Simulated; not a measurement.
# ZrS3: the cost of one run

Method: DFT PBE, scalar-relativistic, plane waves, PAW.

### Step 1. The starting structure

It takes space group P6/mmm (No. 191, hexagonal). Conventional cell: a = 3.781 Å, b = 3.781 Å, c = 7.108 Å, α = 90.00°, β = 90.00°, γ = 120.00°. Zr (site symmetry 6/mmm) has 2 S at 1.79 Å as nearest neighbours. S (site symmetry 6mm) is surrounded by 1 S at 1.76 Å and 1 Zr at 1.79 Å. S (site symmetry 6/mmm) has 2 S at 1.76 Å as nearest neighbours.

As a file:

```cif
data_structure
_symmetry_space_group_name_H-M 'P6/mmm'
_symmetry_Int_Tables_number 191
_cell_length_a 3.7808
_cell_length_b 3.7808
_cell_length_c 7.1078
_cell_angle_alpha 90.000
_cell_angle_beta 90.000
_cell_angle_gamma 120.000
_cell_volume 87.99
loop_
_atom_site_label
_atom_site_type_symbol
_atom_site_symmetry_multiplicity
_atom_site_Wyckoff_symbol
_atom_site_fract_x
_atom_site_fract_y
_atom_site_fract_z
_atom_site_occupancy
Zr1 Zr 1 a 0.00000 0.00000 0.00000 1
S1 S 2 e 0.00000 0.00000 0.25231 1
S2 S 1 b 0.00000 0.00000 0.50000 1
```

Recipe of the guess: random cell by space group and Wyckoff sites (P6/mmm, No. 191). Its size is a rough estimate.

### Step 2. Probe: one point on a coarse mesh

Contents of input.yaml:

```yaml
crystal:
  lattice:
    - [3.78078821, 0.0, 0.0]
    - [-1.8903941, 3.27425863, 0.0]
    - [0.0, 0.0, 7.10781632]
  atoms:
    - { symbol: Zr, position: [0.0, 0.0, 0.0] }
    - { symbol: S, position: [0.0, 0.0, 0.25231383] }
    - { symbol: S, position: [0.0, 0.0, 0.74768617] }
    - { symbol: S, position: [0.0, 0.0, 0.5] }
basis:
  ecutwfc: 420
kpoints:
  mp_grid: { grid: [6, 6, 4] }
hamiltonian:
  xc: pbe
scf:
  occupations: { method: gaussian, width: 0.1 }
  lower_state_search: "off"
output:
  forces: true
  stress: true
  eigenvalues: true
```

On the command line:

```console
$ dft run input.yaml --threads 1 --pin off --max-ram 2560MiB --backend cpu --events-out ev --progress --plain --runs-dir out
```

Q: Estimate wall time and peak memory on 1 thread of Arm Neoverse V2, shared host.

About 2.2 s, with a peak of 0.34 GiB.
